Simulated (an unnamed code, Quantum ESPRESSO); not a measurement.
# H-CC-Cl chair, 1 layer: response to a perpendicular field, part 3 of 6

Wanted: polarisability and gap of H-CC-Cl chair, 1 layer against a perpendicular field.

Quantum ESPRESSO 7.5; plane-wave DFT, PBEsol, GBRV ultrasoft pseudopotentials; geometry and cross-check by the unnamed code with PAW datasets.

So far. Step 3 (Self-consistent run: no field): The run needed 12 iterations to bring the estimated error under 1e-09 Ry; the largest force on any atom, held or free, is 0.44 eV/Å. Step 4 (Potential by pp.x): The vacuum is flat to 0.1 meV/Å, so its level is well defined. Inside the slab the curve depends on the local part of the pseudopotentials; only the vacuum level has a meaning of its own.

## (5) Band structure: no field

A bands run reads the converged density and follows the path given under K_POINTS.

f0.bands.in reads:

```
&control
  prefix = 'f0.bands'
  outdir = './out'
  pseudo_dir = './pseudo'
  calculation = 'bands'
  tefield = .true.
  dipfield = .true.
/
&system
  ibrav = 0
  nat = 4
  ntyp = 3
  ecutwfc = 40
  ecutrho = 200
  occupations = 'smearing'
  smearing = 'fd'
  degauss = 0.004
  edir = 3
  emaxpos = 0.97
  eopreg = 0.04
  eamp = 0.0
  nbnd = 14
/
&electrons
  conv_thr = 1e-07
  mixing_beta = 0.4
  electron_maxstep = 120
  mixing_mode = 'local-TF'
/
ATOMIC_SPECIES
  Cl  35.4500  cl_pbesol_v1.4.uspp.F.UPF
  C   12.0110  c_pbesol_v1.2.uspp.F.UPF
  H   1.0080  h_pbesol_v1.4.uspp.F.UPF
CELL_PARAMETERS angstrom
  2.75987401015420 0.00000000000000 -0.00000000000000
  -1.37993700507710 2.39012100403797 0.00000000000000
  -0.00000000000000 0.00000000000000 20.35666666670000
ATOMIC_POSITIONS crystal
  Cl  0.666666666667 0.333333333333 0.418637762869
  C   0.666666666667 0.333333333333 0.505259625572
  C   0.333333333333 0.666666666667 0.528341285291
  H   0.333333333333 0.666666666667 0.582639335169
K_POINTS crystal_b
4
  0.0000000000 0.0000000000 0.0000000000 14
  0.5000000000 0.0000000000 0.0000000000 14
  0.3333333333 0.3333333333 0.0000000000 14
  0.0000000000 0.0000000000 0.0000000000 1
```

Command:

```sh
> cp -r out/f0.save out/f0.bands.save
> cp out/f0.xml out/f0.bands.xml
> OMP_NUM_THREADS=1 mpirun -n 2 pw.x -nk 2 -in f0.bands.in > f0.bands.out
```

What it wrote:

```text
[banner, memory and clock lines left out]
Program PWSCF v.7.5 starts

          URL

     Presently no symmetry can be used with electric field

     Atomic positions and unit cell read from directory:
     ./out/f0.bands.save/

     G-vector sticks info

     bravais-lattice index     =            0
     lattice parameter (alat)  =       5.2154  a.u.
     unit-cell volume          =     906.1757 (a.u.)^3
     number of atoms/cell      =            4
     number of atomic types    =            3
     number of electrons       =        16.00
     number of Kohn-Sham states=           14
     kinetic-energy cutoff     =      40.0000  Ry
     charge density cutoff     =     200.0000  Ry
     Exchange-correlation= SLA  PW   PSX  PSC
                           (   1   4  10   8   0   0   0)

     celldm(1)=   5.215406  celldm(2)=   0.000000  celldm(3)=   0.000000
     celldm(4)=   0.000000  celldm(5)=   0.000000  celldm(6)=   0.000000

     crystal axes: (cart. coord. in units of alat)
               a(1) = (   1.000000   0.000000  -0.000000 )
               a(2) = (  -0.500000   0.866025   0.000000 )
               a(3) = (  -0.000000   0.000000   7.375941 )

     reciprocal axes: (cart. coord. in units 2 pi/alat)
               b(1) = (  1.000000  0.577350  0.000000 )
               b(2) = ( -0.000000  1.154701 -0.000000 )
               b(3) = (  0.000000  0.000000  0.135576 )

     PseudoPot. # 1 for Cl read from file:
     ./pseudo/cl_pbesol_v1.4.uspp.F.UPF
     Pseudo is Ultrasoft + core correction, Zval =  7.0
     Generated by new atomic code, or converted to UPF format
     Using radial grid of  909 points,  6 beta functions with:
                l(1) =   0
                l(2) =   0
                l(3) =   1
                l(4) =   1
                l(5) =   2
                l(6) =   2
     Q(r) pseudized with  8 coefficients,  rinner =    1.300   1.300   1.300
                                                       1.300   1.300

     PseudoPot. # 2 for C  read from file:
     ./pseudo/c_pbesol_v1.2.uspp.F.UPF
     Pseudo is Ultrasoft + core correction, Zval =  4.0
     Generated by new atomic code, or converted to UPF format
     Using radial grid of  721 points,  4 beta functions with:
                l(1) =   0
                l(2) =   0
                l(3) =   1
                l(4) =   1
     Q(r) pseudized with  8 coefficients,  rinner =    1.100   1.100   1.100

     PseudoPot. # 3 for H  read from file:
     ./pseudo/h_pbesol_v1.4.uspp.F.UPF
     Pseudo is Ultrasoft, Zval =  1.0
     Generated by new atomic code, or converted to UPF format
     Using radial grid of  615 points,  2 beta functions with:
                l(1) =   0
                l(2) =   0
     Q(r) pseudized with  8 coefficients,  rinner =    0.700

     atomic species   valence    mass     pseudopotential
     Cl                7.00    35.45000     Cl( 1.00)
     C                 4.00    12.01100     C ( 1.00)
     H                 1.00     1.00800     H ( 1.00)

     No symmetry found

   Cartesian axes

     site n.     atom                  positions (alat units)
         1        Cl     tau(   1) = (   0.5000000   0.2886751   3.0878473  )
         2        C      tau(   2) = (   0.5000000   0.2886751   3.7267650  )
         3        C      tau(   3) = (  -0.0000000   0.5773503   3.8970139  )
         4        H      tau(   4) = (  -0.0000000   0.5773503   4.2975131  )

     number of k points=    43  Fermi-Dirac smearing, width (Ry)=  0.0040
                       cart. coord. in units 2pi/alat
        k(    1) = (   0.0000000   0.0000000   0.0000000), wk =   0.0465116
        k(    2) = (   0.0357143   0.0206197   0.0000000), wk =   0.0465116
        k(    3) = (   0.0714286   0.0412393   0.0000000), wk =   0.0465116
        k(    4) = (   0.1071429   0.0618590   0.0000000), wk =   0.0465116
        k(    5) = (   0.1428571   0.0824786   0.0000000), wk =   0.0465116
        k(    6) = (   0.1785714   0.1030983   0.0000000), wk =   0.0465116
        k(    7) = (   0.2142857   0.1237179   0.0000000), wk =   0.0465116
        k(    8) = (   0.2500000   0.1443376   0.0000000), wk =   0.0465116
        k(    9) = (   0.2857143   0.1649572   0.0000000), wk =   0.0465116
        k(   10) = (   0.3214286   0.1855769   0.0000000), wk =   0.0465116
        k(   11) = (   0.3571429   0.2061965   0.0000000), wk =   0.0465116
        k(   12) = (   0.3928571   0.2268162   0.0000000), wk =   0.0465116
        k(   13) = (   0.4285714   0.2474358   0.0000000), wk =   0.0465116
        k(   14) = (   0.4642857   0.2680555   0.0000000), wk =   0.0465116
        k(   15) = (   0.5000000   0.2886751   0.0000000), wk =   0.0465116
        k(   16) = (   0.4880952   0.3092948   0.0000000), wk =   0.0465116
        k(   17) = (   0.4761905   0.3299144   0.0000000), wk =   0.0465116
        k(   18) = (   0.4642857   0.3505341   0.0000000), wk =   0.0465116
        k(   19) = (   0.4523810   0.3711537   0.0000000), wk =   0.0465116
        k(   20) = (   0.4404762   0.3917734   0.0000000), wk =   0.0465116
        k(   21) = (   0.4285714   0.4123930   0.0000000), wk =   0.0465116
        k(   22) = (   0.4166667   0.4330127   0.0000000), wk =   0.0465116
        k(   23) = (   0.4047619   0.4536324   0.0000000), wk =   0.0465116
        k(   24) = (   0.3928571   0.4742520   0.0000000), wk =   0.0465116
        k(   25) = (   0.3809524   0.4948717   0.0000000), wk =   0.0465116
        k(   26) = (   0.3690476   0.5154913   0.0000000), wk =   0.0465116
        k(   27) = (   0.3571429   0.5361110   0.0000000), wk =   0.0465116
        k(   28) = (   0.3452381   0.5567306   0.0000000), wk =   0.0465116
        k(   29) = (   0.3333333   0.5773503   0.0000000), wk =   0.0465116
        k(   30) = (   0.3095238   0.5361110   0.0000000), wk =   0.0465116
        k(   31) = (   0.2857143   0.4948717   0.0000000), wk =   0.0465116
        k(   32) = (   0.2619048   0.4536324   0.0000000), wk =   0.0465116
        k(   33) = (   0.2380952   0.4123930   0.0000000), wk =   0.0465116
        k(   34) = (   0.2142857   0.3711537   0.0000000), wk =   0.0465116
        k(   35) = (   0.1904762   0.3299144   0.0000000), wk =   0.0465116
        k(   36) = (   0.1666667   0.2886751   0.0000000), wk =   0.0465116
        k(   37) = (   0.1428571   0.2474358   0.0000000), wk =   0.0465116
        k(   38) = (   0.1190476   0.2061965   0.0000000), wk =   0.0465116
        k(   39) = (   0.0952381   0.1649572   0.0000000), wk =   0.0465116
        k(   40) = (   0.0714286   0.1237179   0.0000000), wk =   0.0465116
        k(   41) = (   0.0476190   0.0824786   0.0000000), wk =   0.0465116
[...]
k = 0.0714 0.0412 0.0000 (  3853 PWs)   bands (ev):

   -19.9240 -16.6143 -10.4498  -5.4715  -4.1978  -3.8576   0.1001   0.4853
     1.2643   2.3857   2.9162   3.9190   4.1236   4.5899

          k = 0.1071 0.0619 0.0000 (  3865 PWs)   bands (ev):

   -19.8073 -16.5053 -10.3594  -5.4755  -4.7479  -4.0607  -0.4033   0.3833
     1.4146   2.5387   3.0080   3.9598   4.2926   4.7178

          k = 0.1429 0.0825 0.0000 (  3891 PWs)   bands (ev):

   -19.6455 -16.3550 -10.2391  -5.6236  -5.2692  -4.3097  -1.0064   0.2464
     1.6228   2.7291   3.0975   3.9284   4.5033   4.9281

          k = 0.1786 0.1031 0.0000 (  3885 PWs)   bands (ev):

   -19.4405 -16.1656 -10.0980  -6.2480  -5.3827  -4.5828  -1.6596   0.0839
     1.8864   2.8778   3.2246   3.9330   4.7429   5.2052

          k = 0.2143 0.1237 0.0000 (  3879 PWs)   bands (ev):

   -19.1952 -15.9408  -9.9543  -6.9708  -5.4305  -4.8614  -2.3210  -0.0932
     2.1989   2.8819   3.4870   3.9989   5.0282   5.5426

          k = 0.2500 0.1443 0.0000 (  3867 PWs)   bands (ev):

   -18.9136 -15.6854  -9.8499  -7.6460  -5.5146  -5.1310  -2.9525  -0.2737
     2.5240   2.8545   3.7864   4.1435   5.3743   5.9358

          k = 0.2857 0.1650 0.0000 (  3879 PWs)   bands (ev):

   -18.6017 -15.4063  -9.8822  -8.1570  -5.6602  -5.3807  -3.5186  -0.4477
     2.6430   3.0814   3.9243   4.4963   5.7898   6.3752

          k = 0.3214 0.1856 0.0000 (  3871 PWs)   bands (ev):

   -18.2686 -15.1129 -10.1719  -8.3773  -5.8711  -5.6025  -3.9945  -0.6070
     2.6304   3.4933   3.9542   5.0066   6.2689   6.8276

          k = 0.3571 0.2062 0.0000 (  3887 PWs)   bands (ev):

   -17.9280 -14.8183 -10.6580  -8.3711  -6.1150  -5.7906  -4.3791  -0.7453
     2.6433   3.7376   4.1552   5.5974   6.7404   7.1671

          k = 0.3929 0.2268 0.0000 (  3895 PWs)   bands (ev):

   -17.6010 -14.5398 -11.1812  -8.3047  -6.3237  -5.9406  -4.6920  -0.8574
     2.6955   3.7034   4.6366   6.2294   6.8250   7.5902

          k = 0.4286 0.2474 0.0000 (  3889 PWs)   bands (ev):

   -17.3185 -14.3011 -11.6393  -8.2712  -6.4352  -6.0497  -4.9473  -0.9400
     2.7739   3.6272   5.1408   6.5209   7.0647   7.8780

          k = 0.4643 0.2681 0.0000 (  3896 PWs)   bands (ev):

   -17.1213 -14.1326 -11.9591  -8.2801  -6.4519  -6.1159  -5.1314  -0.9904
     2.8491   3.5616   5.5332   6.4754   7.5476   7.9561

          k = 0.5000 0.2887 0.0000 (  3888 PWs)   bands (ev):

   -17.0497 -14.0702 -12.0760  -8.2910  -6.4425  -6.1381  -5.2021  -1.0074
     2.8815   3.5347   5.6699   6.5127   7.4751   8.4236

          k = 0.4881 0.3093 0.0000 (  3888 PWs)   bands (ev):

   -17.0449 -14.0647 -12.0710  -8.2882  -6.4400  -6.1752  -5.2012  -1.0513
     2.9383   3.5418   5.6758   6.5212   7.4778   8.4341

          k = 0.4762 0.3299 0.0000 (  3908 PWs)   bands (ev):

   -17.0307 -14.0482 -12.0561  -8.2807  -6.4405  -6.2745  -5.1989  -1.1787
     3.1033   3.5639   5.6927   6.5411   7.4833   8.4304

          k = 0.4643 0.3505 0.0000 (  3910 PWs)   bands (ev):

   -17.0075 -14.0211 -12.0319  -8.2705  -6.5180  -6.3496  -5.1955  -1.3783
     3.3560   3.6110   5.7178   6.5583   7.4890   8.4276

          k = 0.4524 0.3712 0.0000 (  3892 PWs)   bands (ev):

   -16.9756 -13.9837 -11.9992  -8.2623  -6.7176  -6.3375  -5.1912  -1.6347
     3.5724   3.7912   5.7454   6.5588   7.5019   8.4518

          k = 0.4405 0.3918 0.0000 (  3884 PWs)   bands (ev):

   -16.9361 -13.9368 -11.9591  -8.2649  -6.9524  -6.3032  -5.1853  -1.9313
     3.6521   4.1875   5.7655   6.5399   7.5363   8.5048

          k = 0.4286 0.4124 0.0000 (  3864 PWs)   bands (ev):

   -16.8899 -13.8813 -11.9135  -8.2944  -7.1793  -6.2614  -5.1765  -2.2526
     3.7181   4.6588   5.7623   6.5195   7.6020   8.5816

          k = 0.4167 0.4330 0.0000 (  3874 PWs)   bands (ev):

   -16.8385 -13.8184 -11.8647  -8.3742  -7.3597  -6.2173  -5.1628  -2.5848
     3.7876   5.1663   5.7226   6.5268   7.6998   8.6752

          k = 0.4048 0.4536 0.0000 (  3868 PWs)   bands (ev):

   -16.7836 -13.7501 -11.8160  -8.5188  -7.4667  -6.1753  -5.1408  -2.9156
     3.8611   5.5735   5.7606   6.5816   7.8258   8.7776

          k = 0.3929 0.4743 0.0000 (  3862 PWs)   bands (ev):

   -16.7276 -13.6784 -11.7716  -8.7114  -7.5062  -6.1395  -5.1070  -3.2346
     3.9365   5.4983   6.2415   6.6965   7.9759   8.8778

          k = 0.3810 0.4949 0.0000 (  3856 PWs)   bands (ev):

   -16.6732 -13.6067 -11.7359  -8.9156  -7.5042  -6.1134  -5.0586  -3.5319
     4.0104   5.3818   6.6247   6.9626   8.1452   8.9592

          k = 0.3690 0.5155 0.0000 (  3853 PWs)   bands (ev):

   -16.6237 -13.5391 -11.7132  -9.0994  -7.4838  -6.0979  -4.9952  -3.7976
     4.0777   5.2735   6.8107   7.4136   8.3265   9.0011

          k = 0.3571 0.5361 0.0000 (  3861 PWs)   bands (ev):

   -16.5828 -13.4814 -11.7053  -9.2410  -7.4601  -6.0909  -4.9225  -4.0193
     4.1324   5.1879   6.9443   7.8628   8.5016   8.9962

          k = 0.3452 0.5567 0.0000 (  3865 PWs)   bands (ev):

   -16.5550 -13.4408 -11.7087  -9.3277  -7.4426  -6.0887  -4.8575  -4.1757
     4.1680   5.1343   7.0447   8.2282   8.6272   8.9814

          k = 0.3333 0.5774 0.0000 (  3855 PWs)   bands (ev):

   -16.5448 -13.4255 -11.7130  -9.3561  -7.4363  -6.0882  -4.8304  -4.2338
     4.1802   5.1166   7.0865   8.3840   8.6811   8.9656

          k = 0.3095 0.5361 0.0000 (  3857 PWs)   bands (ev):

   -16.5938 -13.4957 -11.6673  -9.2565  -7.4593  -6.0940  -4.8822  -4.0524
     4.1361   5.1745   6.8769   8.0943   8.6177   8.8028

          k = 0.2857 0.4949 0.0000 (  3865 PWs)   bands (ev):

   -16.7537 -13.6967 -11.4909  -9.0013  -7.5165  -6.1167  -4.8601  -3.6844
     4.0210   5.2941   6.3785   7.6769   8.2755   8.5719

          k = 0.2619 0.4536 0.0000 (  3845 PWs)   bands (ev):

   -17.0228 -13.9820 -11.1861  -8.6445  -7.6038  -6.1106  -4.7004  -3.2405
     3.8552   5.2843   5.9478   7.2956   7.4939   7.9972

          k = 0.2381 0.4124 0.0000 (  3865 PWs)   bands (ev):

   -17.3739 -14.3126 -10.7886  -8.2453  -7.6992  -6.0086  -4.4455  -2.7524
     3.6636   4.8338   5.8870   6.6351   7.0524   7.4223

          k = 0.2143 0.3712 0.0000 (  3871 PWs)   bands (ev):

   -17.7699 -14.6664 -10.3504  -8.0510  -7.5334  -5.8147  -4.1213  -2.2391
     3.4767   4.2350   5.7627   5.8612   6.7398   7.0815

          k = 0.1905 0.3299 0.0000 (  3873 PWs)   bands (ev):

   -18.1773 -15.0262  -9.9695  -8.0359  -7.0383  -5.5899  -3.7216  -1.7193
     3.3057   3.6592   5.1065   5.5473   6.1550   6.6912

          k = 0.1667 0.2887 0.0000 (  3869 PWs)   bands (ev):

   -18.5709 -15.3762  -9.7889  -7.7989  -6.4848  -5.3899  -3.2300  -1.2138
     3.0147   3.2831   4.4710   5.2534   5.5923   6.2079

          k = 0.1429 0.2474 0.0000 (  3871 PWs)   bands (ev):

   -18.9336 -15.7025  -9.8312  -7.2770  -5.9604  -5.2168  -2.6463  -0.7443
     2.5546   3.1583   3.9271   4.9639   5.1054   5.7686

          k = 0.1190 0.2062 0.0000 (  3871 PWs)   bands (ev):

   -19.2537 -15.9940  -9.9810  -6.5877  -5.5855  -4.9772  -1.9924  -0.3311
     2.1344   3.0484   3.4950   4.6706   4.7407   5.3835

          k = 0.0952 0.1650 0.0000 (  3873 PWs)   bands (ev):

   -19.5235 -16.2421 -10.1526  -5.8533  -5.4185  -4.6038  -1.3042   0.0100
     1.7824   2.8652   3.2198   4.3992   4.4878   5.0614

          k = 0.0714 0.1237 0.0000 (  3873 PWs)   bands (ev):

   -19.7377 -16.4405 -10.3068  -5.4871  -4.9987  -4.2251  -0.6285   0.2695
     1.5048   2.6275   3.0657   4.2148   4.2682   4.8140

          k = 0.0476 0.0825 0.0000 (  3861 PWs)   bands (ev):

   -19.8928 -16.5851 -10.4254  -5.4699  -4.3447  -3.9267  -0.0292   0.4444
     1.3046   2.4278   2.9454   4.0133   4.1304   4.6470

          k = 0.0238 0.0412 0.0000 (  3829 PWs)   bands (ev):

   -19.9867 -16.6729 -10.4994  -5.4773  -3.8587  -3.7398   0.4047   0.5394
     1.1834   2.2993   2.8523   3.7773   4.0625   4.5414

          k = 0.0000 0.0000 0.0000 (  3845 PWs)   bands (ev):

   -20.0181 -16.7024 -10.5245  -5.4814  -3.6765  -3.6765   0.5679   0.5679
     1.1426   2.2544   2.8148   3.6659   4.0364   4.4983

     XML data file, pseudopotentials, collected wavefunctions

[key lines of the parts left out:]
Dipole field          0.0020 Ry au,
```

This step gave:

| Quantity | Value |
| --- | --- |
| valence top, on the run's zero | 0.5679 eV |
| gap by band count | 0.5747 eV |

Band numbers count within the set of bands kept for display. The electronic bands at the labelled points (eV, zero at the highest filled level of the SCF mesh; v1 is the highest filled band, c1 the lowest empty one):

```csv
point,v4,v3,v2,v1,c1,c2,c3,c4
Γ,-4.24,-4.24,0.00,0.00,0.57,1.69,2.25,3.10
halfway,-6.08,-5.70,-3.52,-0.84,1.96,2.29,3.22,3.58
M,-7.01,-6.71,-5.77,-1.58,2.31,2.97,5.10,5.94
halfway,-7.93,-6.79,-5.73,-3.15,3.22,4.60,5.15,5.96
K,-8.00,-6.66,-5.40,-4.80,3.61,4.55,6.52,7.82
halfway,-7.05,-5.96,-3.80,-1.78,2.45,2.72,3.90,4.69
Γ,-4.24,-4.24,0.00,0.00,0.57,1.69,2.25,3.10
```

Along this path the valence top lies at Γ and the conduction bottom at Γ.

## (6) Self-consistent run: field 0.1 V/Å

eamp is the field in Hartree atomic units (1 a.u. = 51.42 V/Å). With dipfield on, it is the field in the vacuum beside an isolated sheet. The run starts from the density of the one before.

f1.in reads:

```
&control
  prefix = 'f1'
  outdir = './out'
  pseudo_dir = './pseudo'
  calculation = 'scf'
  tprnfor = .true.
  tefield = .true.
  dipfield = .true.
/
&system
  ibrav = 0
  nat = 4
  ntyp = 3
  ecutwfc = 40
  ecutrho = 200
  occupations = 'smearing'
  smearing = 'fd'
  degauss = 0.004
  edir = 3
  emaxpos = 0.97
  eopreg = 0.04
  eamp = 0.00194469
/
&electrons
  conv_thr = 1e-09
  mixing_beta = 0.4
  electron_maxstep = 120
  mixing_mode = 'plain'
  startingpot = 'file'
/
ATOMIC_SPECIES
  Cl  35.4500  cl_pbesol_v1.4.uspp.F.UPF
  C   12.0110  c_pbesol_v1.2.uspp.F.UPF
  H   1.0080  h_pbesol_v1.4.uspp.F.UPF
CELL_PARAMETERS angstrom
  2.75987401015420 0.00000000000000 -0.00000000000000
  -1.37993700507710 2.39012100403797 0.00000000000000
  -0.00000000000000 0.00000000000000 20.35666666670000
ATOMIC_POSITIONS crystal
  Cl  0.666666666667 0.333333333333 0.418637762869
  C   0.666666666667 0.333333333333 0.505259625572
  C   0.333333333333 0.666666666667 0.528341285291
  H   0.333333333333 0.666666666667 0.582639335169
K_POINTS automatic
  12 12 1 0 0 0
```

Command:

```sh
> cp -r out/f0.save out/f1.save
> OMP_NUM_THREADS=1 mpirun -n 2 pw.x -nk 2 -in f1.in > f1.out
```

What it wrote:

```text
[banner, memory and clock lines left out]
Program PWSCF v.7.5 starts
[...]
number of electrons       =        16.00
     number of Kohn-Sham states=           12
     kinetic-energy cutoff     =      40.0000  Ry
     charge density cutoff     =     200.0000  Ry
[...]
number of k points=    74  Fermi-Dirac smearing, width (Ry)=  0.0040
[...]
Dense  grid:    43331 G-vectors     FFT dimensions: (  24,  24, 180)
[...]
The initial density is read from file :
[...]
negative rho (up, down):  1.423E-02 0.000E+00
[...]
Starting wfcs are   13 randomized atomic wfcs
[...]
negative rho (up, down):  1.425E-02 0.000E+00
[...]
estimated scf accuracy    <       0.00176491 Ry
[...]
negative rho (up, down):  1.424E-02 0.000E+00
[...]
estimated scf accuracy    <       0.00440633 Ry
[...]
negative rho (up, down):  1.424E-02 0.000E+00
[...]
estimated scf accuracy    <       0.00001105 Ry
[...]
negative rho (up, down):  1.424E-02 0.000E+00
[...]
estimated scf accuracy    <       0.00001006 Ry
[...]
negative rho (up, down):  1.423E-02 0.000E+00
[...]
estimated scf accuracy    <       0.00000137 Ry
[...]
negative rho (up, down):  1.423E-02 0.000E+00
[...]
estimated scf accuracy    <       0.00000004 Ry
[...]
negative rho (up, down):  1.423E-02 0.000E+00
[...]
estimated scf accuracy    <       0.00000008 Ry
[...]
negative rho (up, down):  1.423E-02 0.000E+00
[...]
estimated scf accuracy    <          5.8E-09 Ry
[...]
negative rho (up, down):  1.423E-02 0.000E+00
[...]
Computed dipole along edir(3) :
        Dipole                0.1745 Ry au,          0.4436 Debye
        Dipole field          0.0024 Ry au,
        E field amplitude [Ha a.u.]:  1.9447E-03
        Potential amp.       -0.0351 Ry
        Total length         36.9298 bohr
[...]
the Fermi energy is     0.9407 ev
!    total energy              =     -57.19645747 Ry
     estimated scf accuracy    <          2.2E-10 Ry
     smearing contrib. (-TS)   =      -0.00000208 Ry
     internal energy E=F+TS    =     -57.19645540 Ry
[...]
one-electron contribution =    -547.65374783 Ry
     hartree contribution      =     277.65456488 Ry
     xc contribution           =     -17.16837565 Ry
     ewald contribution        =     229.97135960 Ry
     electric field correction =      -0.00025640 Ry
     convergence has been achieved in   9 iterations
     negative rho (up, down):  1.423E-02 0.000E+00
[...]
Total force =     0.021569     Total SCF correction =     0.000036
[...]
```

Read from the output:

- free energy: -778.1974 eV
- Fermi energy: 0.9407 eV
- dipole along the normal: 0.09236 e·Å
- valence top, on the run's zero: 0.5532 eV
- conduction bottom, on the run's zero: 1.287 eV
- gap by band count: 0.7337 eV

The dipole goes from 0.0761 to 0.0924 e Å, 0.1624 e Å per V/Å.

## (7) Electrostatic potential

f1.pot.in reads:

```
&inputpp
  prefix = 'f1'
  outdir = './out'
  filplot = 'f1.pot.dat'
  plot_num = 11
/
```

Command:

```sh
> OMP_NUM_THREADS=1 mpirun -n 2 pp.x -in f1.pot.in > f1.pot.out
```

Read from the output:

```
slope of the potential above                                          : 0.1000 eV/Å
upper vacuum line continued to the top atoms, over the valence top    : 1.434 eV
slope of the potential below                                          : 0.09999 eV/Å
lower vacuum line continued to the bottom atoms, over the valence top : 3.634 eV
```

The slope in the vacuum is 0.100 eV/Å for an applied 0.10 V/Å, as it should be.

(Continued in part 4 of 6.)

[Logs are printed without paths, hosts, clocks, repeated set-up lines and the standing remarks that a program may print on its own settings, such as how far it seeks lower states.]

[Hosts, paths, dates, database ids (printed as entryN), source tags and the programs' standing remarks are cut or masked in the printed files.]

[Maps of the electrostatic potential energy from the unnamed code leave out the sawtooth potential of an applied field or a dipole correction, so their vacuum need not be flat; planar profiles and work functions include it.]
